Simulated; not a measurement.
LaN in the wurtzite structure, relaxed with r2SCAN, was run under altered settings. All numbers are computed, without spin polarisation but where a row says otherwise.

```
La N
1.0
     4.15488    0.00000    0.00000
    -2.07744    3.59823    0.00000
     0.00000    0.00000    5.86714
La N
2 2
Direct
  0.33333 0.66667 0.97747
  0.66667 0.33333 0.47747
  0.33333 0.66667 0.39753
  0.66667 0.33333 0.89753
```

The base run's other keys:
```yaml
kpoints:
  mp_grid: { grid: [6, 6, 2] }
hamiltonian:
  xc: hse06
scf:
  occupations: { method: fixed }
  n_extra_bands: 5
```

It takes 19 iterations with 1669 plane waves at 420 eV and 14 k points, and leaves a mean stress of -0.61 GPa. The gap over this mesh is 2.140 eV. It ran on 4 threads of Arm Neoverse N1, on a shared host.

Outcomes, with energy and stress as changes against the base:
```tsv
setting	outcome	ΔF (meV/atom)	Δ mean stress (GPa)	gap on the mesh (eV)	iterations	wall time
PBE hybrid, exx coeff 0.5, omega 0.5 1/Å	converged	–	-0.6	2.134	23	51 s
PBE hybrid, exx coeff 0.2, omega 0.1 1/Å	converged	–	+0.2	2.193	19	47 s
PBE hybrid, exx coeff 1.5, omega 0.1 1/Å	refused	–	–	–	–	0.04 s
scf.occupations: gaussian 0.05	converged	0.0	0.0	2.140	19	46 s
```
A dash marks a value that wasn't obtained or can't be compared. Stress is positive in compression. The base took 47 s. The base's mesh is coarse for a hybrid, so its own values aren't converged.

- PBE hybrid, exx coeff 0.5, omega 0.5 1/Å. That is 50 % exact exchange, screened with ω = 0.5 1/Å, against HSE06's 25 % screened at 0.208 1/Å. The mean stress moves by -0.6 GPa and the gap on the mesh by -0.006 eV (to 2.134). Totals of different functionals aren't comparable.
- PBE hybrid, exx coeff 0.2, omega 0.1 1/Å. That is 20 % exact exchange, screened with ω = 0.1 1/Å, against HSE06's 25 % screened at 0.208 1/Å. The mean stress moves by +0.2 GPa and the gap on the mesh by +0.053 eV (to 2.193). Totals of different functionals aren't comparable. The program warns that on this mesh the truncation of the exchange isn't bounded, so part of the change can be an error of the mesh.
- PBE hybrid, exx coeff 1.5, omega 0.1 1/Å. It is rejected at once. Error: invalid value for `hamiltonian.xc.exx.coeff`: must be finite and in (0, 1]; got 1.5

Within 1 meV an atom, 0.1 GPa and 0.005 eV of the base stay: scf.occupations: gaussian 0.05.

The runs are scalar-relativistic, without spin-orbit coupling.

The program warns that its thresholds are loose for a hybrid's stress.

The meshes of the hybrids are coarse, so their gaps aren't converged to the digits shown.
